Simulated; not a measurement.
## Si7B: balancing the decomposition

Computed with an electronic-structure code, DFT PBE, scalar-relativistic, plane waves, PAW. All cells share a 420 eV cutoff and Γ-centred k meshes spaced about 0.3 Å⁻¹ or finer (0.25 for metals, 2π included). No spin polarisation.

Energies over the elements count from the elements' standard structures at the same level, with no fitted energy shifts.

All energies are static (0 K, no zero-point motion).

A trial structure of Si7B (reached from: Si7Ge type (P-43m); relaxed: space group P-43m (No. 215), a = 5.264 Å) has a formation energy of 0.110 eV/atom. It holds Si–Si bonds in all directions (shortest 2.36 Å). At its composition the lowest mixture among the elements and 2 reference phases computed alike (others may be missing) consists of these:

```
      phase             source  ΔE_f (eV/atom)
 Si (solid)            element          -0.001
SiB3 (Imma)  Materials Project          -0.040
```

The lowest database cell of Si (-0.001) lies slightly below the reference, hence the non-zero entry.

Problem. Write the balanced decomposition and find its energy per atom, per formula unit and per mole of formula units.

Solution. Balancing Si and B gives 3 Si7B → 20 Si + SiB3. The left side holds 24 atoms, and the products take 20/24 (Si) and 4/24 (SiB3) of them. The mixture therefore lies at 20/24 × (-0.001) + 4/24 × (-0.040) = -0.008 eV/atom. The reaction energy is -0.008 − (0.110) = -0.118 eV/atom. Times 8 atoms that is -0.944 eV per Si7B, and times 96.485 it is -91 kJ per mole of Si7B. Decomposition is downhill, so the trial structure is unstable against this mixture.
